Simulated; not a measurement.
Structure: an ordered 6-atom cell of In3SbN2 on the zincblende lattice (I-4m2), at its r2SCAN minimum. The symmetry is I-4m2 (No. 119, tetragonal); conventional cell a = 3.789 Å, c = 17.494 Å, 20.93 Å³ an atom. N has 4 In at 2.21–2.22 Å; In has 4 N at 2.22 Å; In has 2 N at 2.21 Å and 2 Sb at 2.82 Å; Sb has 4 In at 2.82 Å.

```
N In Sb
1.0
    -1.89461    1.89461    8.74677
     1.89461   -1.89461    8.74677
     1.89461    1.89461   -8.74677
N In Sb
2 3 1
Direct
  0.18413 0.18413 0.00000
  0.81587 0.81587 0.00000
  0.75000 0.25000 0.50000
  0.38050 0.88050 0.50000
  0.11950 0.61950 0.50000
  0.50000 0.50000 0.00000
```

The questions ask for values computed with a plane-wave code on this geometry. All values are calculated for a non-magnetic cell, which may be hypothetical.

(1) Is there a gap with r2SCAN, and of what kind?

(2) Estimate the gap with PBE on 10×10×10.

(3) How does the gap change from r2SCAN to PBE+SOC (10×10×10)?

(4) What do these levels agree on?

Answers

(1) With r2SCAN the bands overlap by 0.84 eV (counted from 1, band 32 peaks at S₀–Γ (0.24 of the way from S₀) and band 33 bottoms out at k = (0.100, 0.300, -0.200)): no gap.

(2) With PBE the bands overlap by 0.72 eV (counted from 1, band 32 peaks at S₀–Γ (0.24 of the way from S₀) and band 33 bottoms out at k = (0.200, 0.400, -0.300)): no gap.

(3) PBE+SOC gives no gap: the lowest nominally empty band dips 0.69 eV below the top of the last filled one (its bottom at k = (0.200, 0.400, -0.300), the top at S₀–Γ (0.24 of the way from S₀)), so the cell is a metal or semimetal at this level. Spin-orbit coupling itself accounts for +0.022 eV.

(4) No level opens a gap, but no hybrid is among them, and semilocal functionals can close a real gap.

Only the levels marked +SOC include spin-orbit coupling.

Where an edge lies off the special points, it is a point of the mesh or the k point where a search put PBE's edge or least direct gap, reused for the other functionals, whose own edges may lie a little apart; PBE's own value is read along its path and can be a few hundredths of an eV high.

Coordinates of k points refer to the reciprocal vectors of the primitive cell of the runs.

Cost: 5 timed runs behind this (inputs of 6 atoms) took 16 s to 1.9 min of wall time each (median 70 s), on 4 threads of Arm Neoverse V2. Among them: PBE band structure, 16 s; r2SCAN single point, 32 s; PBE relaxation, 70 s; r2SCAN relaxation, 72 s. Launch command: `dft run input.yaml --threads 4 --pin off --max-ram 6451MiB --backend cpu --events-out ev --progress --plain --runs-dir out`. The times give a sense of scale, and aren't a controlled comparison. The hosts were shared, so the times are rough. The program was a development build.
